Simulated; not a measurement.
Method: DFT PBE, scalar-relativistic, plane waves, PAW. All cells share a 420 eV cutoff and Γ-centred k meshes spaced at most about 0.3 Å⁻¹ (about 0.25 or finer for metals, 2π included). No spin polarisation in the final relaxations.

These are static total energies at zero pressure. All come from trial cells, and lower structures may exist.

Task: Which of these relaxed structures of In2SnTe2 is the lowest in energy?
A.

```
CELL_PARAMETERS angstrom
4.47383 0.00000 0.00000
-2.23692 3.87445 0.00000
0.00000 0.00000 9.80978
ATOMIC_POSITIONS crystal
In 0.66667 0.33333 0.61966
In 0.33333 0.66667 0.38034
Sn 0.00000 0.00000 0.00000
Te 0.66667 0.33333 0.19104
Te 0.33333 0.66667 0.80896
```

B.

```
CELL_PARAMETERS angstrom
3.29885 -2.73900 0.00000
3.29885 2.73900 0.00000
-0.21556 0.00000 8.80316
ATOMIC_POSITIONS crystal
In 0.39743 0.39743 0.18711
In 0.60257 0.60257 0.81289
Sn 0.00000 0.00000 0.00000
Te 0.20497 0.20497 0.66649
Te 0.79503 0.79503 0.33351
```

C.

```
CELL_PARAMETERS angstrom
4.31065 0.00000 0.00000
0.00000 4.31065 0.00000
0.00000 0.00000 8.45940
ATOMIC_POSITIONS crystal
In 0.50000 0.00000 0.50000
In 0.00000 0.50000 0.50000
Sn 0.00000 0.00000 0.00000
Te 0.50000 0.50000 0.80465
Te 0.50000 0.50000 0.19535
```

D.

```
CELL_PARAMETERS angstrom
5.41778 0.00000 0.00000
-2.70889 4.69193 0.00000
0.00000 0.00000 6.35456
ATOMIC_POSITIONS crystal
In 0.33333 0.66667 0.43251
In 0.66667 0.33333 0.43251
Sn 0.00000 0.00000 0.20963
Te 0.33333 0.66667 0.93047
Te 0.66667 0.33333 0.93047
```

Result: A. It has space group P-3m1 (No. 164); the next, B, with space group C2/m (No. 12), lies 124 meV/atom higher. Counting Te atoms around In and Sn (those within 1.25 times the shortest such distance or 1.15 times the sum of covalent radii), the lowest has In 3, Sn 6 and the next has In 3, Sn 2.

No dispersion correction is applied, so the spacing and binding between layers, chains or molecules are poorly described (C2/m), and this can change margins and order among such cells. These runs have no spin–orbit coupling, which can matter for Te. Cells relaxed within their symmetry can be saddle points. Some structure types and database cells were kept out of the candidates from the start, so a known form may be missing.

Cost: 4 of the runs behind this (PBE cell relaxation; inputs of 5 atoms) took 69 s to 5.2 min of wall time each, on one thread of Intel Xeon 6975P-C (Granite Rapids). Launch command: `dft run input.yaml --threads 1 --pin off --max-ram 2560MiB --backend cpu --events-out ev --progress --plain --runs-dir out`. The hosts were shared with other jobs. The program was a development build.
